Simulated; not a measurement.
## What DFT gives for CuAgS2

```xyz
8
Lattice="4.0843 4.0411 0.0184 3.9587 -3.9152 -0.0590 3.8963 0.0135 -4.7760" Properties=species:S:1:pos:R:3 pbc="T T T"
S     9.7645    1.3315   -3.6153
S     3.9611    2.7057   -1.3682
Cu    3.9634    1.0221   -0.0375
Cu    5.9279   -0.8259   -2.4405
S     5.9915    0.9589   -3.4911
S     3.9013   -0.9817   -1.0219
Ag    3.9685   -3.1854   -0.0922
Ag    6.0690    3.3961   -2.3558
```

Single point with LDA, with U_eff = 3.89 eV on Cu d, V = 0.97 eV between Cu d and S p within 2.486 Å (all-electron-ortho-atomic projectors), collinear spin. Cutoff 420 eV, PAW datasets, 4×4×4 (shifted by 0.5, 0.5, 0 steps) k mesh, fermi-dirac filling (width 0.1 eV).

The state carries no moments; the state need not be the lowest.

**Question.** Is there a gap?

**Answer.** It is a metal, with about 5.6 states/eV a cell as the mean within 0.25 eV of the Fermi level, mostly S p (70 %), Cu d (13 %) and Ag d (12 %).

**Question.** What does the stress say?

**Answer.** The pressure is -2.3 GPa (compression positive), so with the atoms held at these fractions the cell would first shrink; the forces are large, so a full relaxation may end otherwise. The principal stresses -6.6, -4.4, 3.9 GPa differ, so its shape would change too.

**Question.** Which element gives electrons and which takes them?

**Answer.** Bader charges in e: Cu +0.45, Ag +0.39, S -0.43 to -0.40. In the mean Cu gives up most and S takes most.

**Question.** Which atom feels the largest force, and which way?

**Answer.** The largest is on Ag8: 1.44 eV/Å, components (0.04, -1.37, 0.44). It makes 164° with the line to a nearest neighbour, S1 at 2.22 Å, pointing away from it.

Origin: a cell with some sites substituted, so it need not be a known compound. Caveats: the input typed no starting moments; the k mesh is coarse if the cell is a metal.

Cost: the run behind this (8 atoms in its input) needed 2.1 min of wall time on one thread (processor not recorded). The program was a development build.
